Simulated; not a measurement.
Theory: DFT PBE, scalar-relativistic, plane waves, PAW. All cells share a 420 eV cutoff and Γ-centred k meshes spaced at most about 0.3 Å⁻¹ (about 0.25 or finer for metals, 2π included). No spin polarisation.

Temperature and zero-point effects are left out.

Two forms of ZrSb4S3 were relaxed alike.

A.

```yaml
crystal:
  lattice:
    - [4.17912, 0.00000, 0.00000]
    - [0.00000, 3.90942, 0.00000]
    - [-1.66180, 0.00000, 13.06025]
  atoms:
    - { symbol: Zr, position: [0.77142, 0.00000, 0.39526] }
    - { symbol: Sb, position: [0.25060, 0.50000, 0.34268] }
    - { symbol: Sb, position: [0.66269, 0.50000, 0.87748] }
    - { symbol: Sb, position: [0.33401, 0.00000, 0.55767] }
    - { symbol: Sb, position: [0.54734, 0.00000, 0.16162] }
    - { symbol: S, position: [0.85956, 0.50000, 0.08785] }
    - { symbol: S, position: [0.28535, 0.50000, 0.68185] }
    - { symbol: S, position: [0.28903, 0.00000, 0.89559] }
```

B.

```yaml
crystal:
  lattice:
    - [2.98843, -8.04739, 0.00000]
    - [2.98843, 8.04739, 0.00000]
    - [-2.55338, 0.00000, 4.37968]
  atoms:
    - { symbol: Zr, position: [0.00000, 0.00000, 0.00000] }
    - { symbol: Sb, position: [0.40118, 0.59883, 0.00000] }
    - { symbol: Sb, position: [0.59883, 0.40118, 0.00000] }
    - { symbol: Sb, position: [0.00000, 0.50000, 0.50000] }
    - { symbol: Sb, position: [0.50000, 0.00000, 0.50000] }
    - { symbol: S, position: [0.15579, 0.84421, 0.00000] }
    - { symbol: S, position: [0.84421, 0.15579, 0.00000] }
    - { symbol: S, position: [0.00000, 0.00000, 0.50000] }
```

**Question.** Which would you expect to be lower, and how large is the difference?

**Answer.** B is lower, by 34 meV/atom. A has space group Pm (No. 6), 26.7 Å³/atom and no gap on its mesh; B has space group C2/m (No. 12), 26.3 Å³/atom and no gap. Counting S or Sb atoms around Zr (for each partner element, those within 1.25 times its shortest distance or 1.15 times the sum of covalent radii, where it is the nearest in units of that sum or under 1.3; a plus sign parts groups by distance over the sum of covalent radii), A has Zr 7 and B has Zr 4+4. B holds Sb–Sb chains (shortest 2.99 Å); in A the shortest Sb–Sb distance is 3.42 Å, near bonding range too. Both come from invented guesses. The lowest form computed isn't among them: it has space group R-3m (No. 166), 27.4 Å³/atom and lies 228 meV/atom below the best shown.

These runs have no spin–orbit coupling, which can matter for Sb. Cells relaxed within their symmetry can be saddle points. Some candidate types were left out of the draw beforehand, so a known form may be missing.
